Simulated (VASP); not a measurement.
PrCrO3:

```
Pr Cr O
1.0
     3.89000    0.00000    0.00000
     0.00000    3.89000    0.00000
     0.00000    0.00000    3.89000
Pr Cr O
1 1 3
Cartesian
  0.0000 0.0000 0.0000
  1.9450 1.9450 1.9450
  0.0000 1.9450 1.9450
  1.9450 1.9450 0.0000
  1.9450 0.0000 1.9450
```

Measurements of this composition are mostly on another form, of space group No. 62.

Base run:

```yaml
Program: VASP 6.6.1
Functional: LDA
Potentials_or_basis: VASP PAW PBE potentials, release 64 (Pr, Cr_pv, O)
Cutoff: 520 eV
k_mesh: 5 × 5 × 5
Occupations: fermi-dirac, width 0.05 eV
Spin: collinear spin, ferromagnetic start
Starting_moments: "[2.0, 3.0, 0.0, 0.0, 0.0] μB"
```

Its results: band gap on the k mesh none (metal or under the smearing width); pressure -19.1 GPa; net moment 2.54 μB per cell; site moments Pr -0.03; Cr +2.32; O +0.02 μB.

Question: The run is repeated on the same cell with these changes: moments at the start from [2.0, 3.0, 0.0, 0.0, 0.0] to [3.5, 4.5, 0.0, 0.0, 0.0]. What comes out?

Answer: Band gap on the k mesh none (metal or under the smearing width); pressure -23.6 GPa; net moment 2.01 μB per cell; site moments Pr +2.06; Cr -0.16; O -0.02 μB.

Caveats: the magnetic or orbital state may not be the lowest; the PAW data sets were made with another functional, which shifts forces and pressure a little; spin-orbit coupling is left out, which moves the levels of the heavy elements; a cell with one magnetic atom can't hold antiferromagnetic order, which such compounds often take; without U or exact exchange the f levels are misplaced, which can close gaps and shift moments and volumes.

Run times: of two timed runs behind this (LDA single point; inputs of 5 atoms), the shorter took 2.5 min of wall time and the longer 3.7 min, on one MPI rank of Intel Xeon Platinum 8375C (Ice Lake). Launch command: `mpirun -np 1 vasp_std > vasp.out`. The hosts were shared with other jobs.
